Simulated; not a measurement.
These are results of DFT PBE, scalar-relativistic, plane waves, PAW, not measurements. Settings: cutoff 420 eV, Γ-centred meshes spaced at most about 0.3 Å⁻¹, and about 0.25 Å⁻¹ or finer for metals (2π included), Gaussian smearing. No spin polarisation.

Each guess is relaxed in cell and atoms at zero pressure, on a coarse mesh first where it starts far from rest and then on a converged one. The steps can't lower the symmetry of the start, but it can rise. Energies are static (0 K, no zero-point motion).

Two unrelaxed guesses for Si3C:

Guess 1.

Space group Pmmm (No. 47). a = 2.497 Å, b = 2.579 Å, c = 9.267 Å, α = 90.00°, β = 90.00°, γ = 90.00°
| atom | site | symmetry | x | y | z |
| --- | --- | --- | --- | --- | --- |
| Si | 2r | mm2 | 0.0000 | 0.5000 | 0.2560 |
| Si | 1c | mmm | 0.0000 | 0.0000 | 0.5000 |
| C | 1a | mmm | 0.0000 | 0.0000 | 0.0000 |

Guess 2.

Space group P6_3/mmc (No. 194). a = 3.939 Å, b = 3.939 Å, c = 7.108 Å, α = 90.00°, β = 90.00°, γ = 120.00°
```tsv
atom	site	symmetry	x	y	z
Si	4f	3m.	0.6667	0.3333	0.4073
Si	2b	-6m2	0.0000	0.0000	0.7500
C	2c	-6m2	0.6667	0.3333	0.7500
```

Question: Which guess leads to the lower structure, and by how much?

Answer: Guess 1 ends lower, by 71 meV/atom. Guess 1: Pmmm at 14.9 Å³/atom → Pmmm at 12.9 Å³/atom; Guess 2: P6_3/mmc at 11.9 Å³/atom → P6_3/mmc at 14.4 Å³/atom. Counting Si atoms around C (those within 1.25 times the shortest such distance or 1.15 times the sum of covalent radii; a plus sign parts nearer from farther groups), the end of guess 1 has C 4 and the end of guess 2 has C 2+3. The end of guess 1 holds Si–Si chains (shortest 2.50 Å); the end of guess 2 holds Si–Si nets (shortest 2.35 Å). End of guess 1. Conventional cell: a = 2.496 Å, b = 2.854 Å, c = 7.227 Å. Si on a site of symmetry mm2 has 2 C at 1.96 Å, 2 Si at 2.50 Å and 3 Si at 2.67–2.69 Å; around Si on a site of symmetry mmm lie 2 Si at 2.50 Å, 4 Si at 2.69 Å and 2 Si at 2.85 Å; C has 4 Si at 1.96 Å. End of guess 2. Conventional cell: a = 3.812 Å, c = 9.146 Å. Si on a site of symmetry 3m is surrounded by 1 C at 1.88 Å and 3 Si at 2.35 Å; Si on a site of symmetry -6m2 is surrounded by 3 C at 2.20 Å; C has 2 Si at 1.88 Å and 3 Si at 2.20 Å.

Cells without such a test can be saddle points. Shaken at random and relaxed again, the end of guess 1 falls into a cell with space group Pmmm (No. 47), 170 meV/atom lower, so it is a saddle point or a shallow minimum. Neither end is the lowest form computed: that has Si and C ordered on diamond sites, space group Pmmn (No. 59) and lies 0.49 eV/atom below the better end. Even the lowest of the cells shown lies +0.67 eV/atom against the elements. Some types were kept out of the candidates beforehand, so the set may lack a known form.
